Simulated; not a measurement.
Input

```yaml
crystal:
  lattice:
    - [0.0, 3.5311273912, 3.5311273912]
    - [3.5311273912, 0.0, 3.5311273912]
    - [3.5311273912, 3.5311273912, 0.0]
  atoms:
    - { symbol: Pb, position: [0.125, 0.125, 0.125] }
    - { symbol: Pb, position: [0.875, 0.875, 0.875] }
hamiltonian:
  xc: pbe
  pseudopotentials:
    kind: paw
    paw:
      Pb: "pseudopotentials/Pb.paw"
basis:
  ecutwfc: 420
  fft_grid_basis: typed
kpoints:
  mp_grid: { grid: [13, 13, 13], shift: [0, 0, 0] }
magnetization:
  spin_polarized: false
scf:
  occupations: { method: fermi_dirac, width: 0.1 }
```

and its output:

```
Engine: dft, x86_64-unknown-linux-gnu
Pseudopotentials: kind: paw
Pseudopotential: Pb, paw, valence charge 14, recommended cutoff 420 eV (normal) 
Functional definition: PBE
  parameter kappa = 0.804
  parameter beta = 0.06672455060314922
  exchange = pbe_x(kappa = kappa, mu = beta*pi^2/3)
  correlation = pbe_c(beta = beta)
Crystal: 2 atoms, lattice volume = 88.058 Å³
Basis set: ecut = 420 eV, 1759 PW (Γ)
Bands: 18, of which v1, the nominal top of the filled ones, is band 14 counted from 1 (13 counted from 0)
Symmetry: 48 space group operations
Space group: Fd-3m (ITA 227), of the structure as read, at distance tolerance 4.4e-5 Å
k-points: 84 of 2197
Non-local potential: Pb, projectors of the file, l = 0: 2, l = 1: 2, l = 2: 2, l = 3: 2
PAW form: soft (Blöchl's): semilocal exchange-correlation on the pseudo side does not see the compensation charge
PAW one-centre angular grid: Pb, 590 points (default); XC on 64 Gauss nodes
Initial density: superposition of atomic densities (neutral atoms: chi_scale 0, normalization atom), corrected by the library's trained network
Initial wavefunctions: pseudopotential atomic-orbital guess
Functional: x = pbe(κ = 0.804, μ = 0.2195149727645171), c = pbe(β = 0.06672455060314922)
SCF iter   1: F=—  HF=-23812.319271 eV  |F-HF|=—  |Δ(HF+E_count)|=         —  Δρ=1.08e-3  dr2=9.29e-4  ethr=1.77e-3  ⟨swp⟩=6.1  Hψ=7824  notcnv=0
SCF iter   2: F=—  HF=-23812.317475 eV  |F-HF|=—  |Δ(HF+E_count)|=   1.80e-3  Δρ=6.27e-4  dr2=4.83e-4  ethr=3.32e-6  ⟨swp⟩=2.2  Hψ=3354  notcnv=0
SCF iter   3: F=—  HF=-23812.317794 eV  |F-HF|=—  |Δ(HF+E_count)|=   3.19e-4  Δρ=4.02e-4  dr2=1.02e-4  ethr=1.72e-6  ⟨swp⟩=2.0  Hψ=2702  notcnv=0
SCF iter   4: F=—  HF=-23812.317786 eV  |F-HF|=—  |Δ(HF+E_count)|=   8.35e-6  Δρ=2.29e-4  dr2=4.24e-5  ethr=3.63e-7  ⟨swp⟩=2.0  Hψ=2589  notcnv=0
SCF iter   5: F=—  HF=-23812.317815 eV  |F-HF|=—  |Δ(HF+E_count)|=   2.93e-5  Δρ=1.49e-4  dr2=1.66e-5  ethr=1.51e-7  ⟨swp⟩=2.0  Hψ=2703  notcnv=0
SCF iter   6: F=—  HF=-23812.317818 eV  |F-HF|=—  |Δ(HF+E_count)|=   2.70e-6  Δρ=7.48e-5  dr2=3.82e-6  ethr=5.92e-8  ⟨swp⟩=2.3  Hψ=2175  notcnv=0
SCF iter   7: F=—  HF=-23812.317818 eV  |F-HF|=—  |Δ(HF+E_count)|=   3.25e-7  Δρ=1.66e-5  dr2=1.68e-7  ethr=1.37e-8  ⟨swp⟩=2.0  Hψ=2694  notcnv=0
SCF iter   8: F=-23812.317818 eV  HF=-23812.317818 eV  |F-HF|=1.82e-10  |Δ(HF+E_count)|=   4.22e-8  Δρ=1.56e-6  dr2=1.92e-9  ethr=3.57e-10  ⟨swp⟩=2.9  Hψ=3245  notcnv=0
SCF 1 converged in 8 iterations: F = -23812.317818 eV  dr2 = 1.92e-9
SCF converged after 8 iterations
Free energy (F): -23812.317818 eV
Harris-Foulkes:  -23812.317818 eV  (|F-HF|=1.82e-10)
Internal energy: -23812.295467 eV  (E = F + TS)
E sigma→0 (E₀):  -23812.306642 eV
Entropy (-TS):   -0.022351 eV (-11.175 meV/atom)
Fermi energy:    6.136896 eV
--- Per-component energies (eV) ---
  E_band       = -202.159212
  E_kinetic    = 578.767668
  E_local      = -2824.844230  (includes V_loc(G=0)·N_el)
  E_nonlocal   = 699.505623
  E_hartree    = 1141.537948
  E_xc         = -439.134680
  E_vxc        = -262.055746  (∫ρ·V_xc dr)
  E_paw        = -20815.370033  (= ΣΔE_a)
  E_vpaw       = -676.611165  (= ΣTr[D̂ρ^β])
  E_aug_tail   = 0.000097  (compensation charges beyond the density's cutoff)
  E_ewald      = -2152.757860
  E_smearing   = -0.022351  (= −TS)
  E_closure    = 0.000000  (closes the sum)
  Σ components = -23812.317818   (vs F -23812.317818, Δ=0.00e0)
```

Cost: the run behind this (2 atoms in its input) needed 11 s on one thread (processor not recorded). The program was a development build.
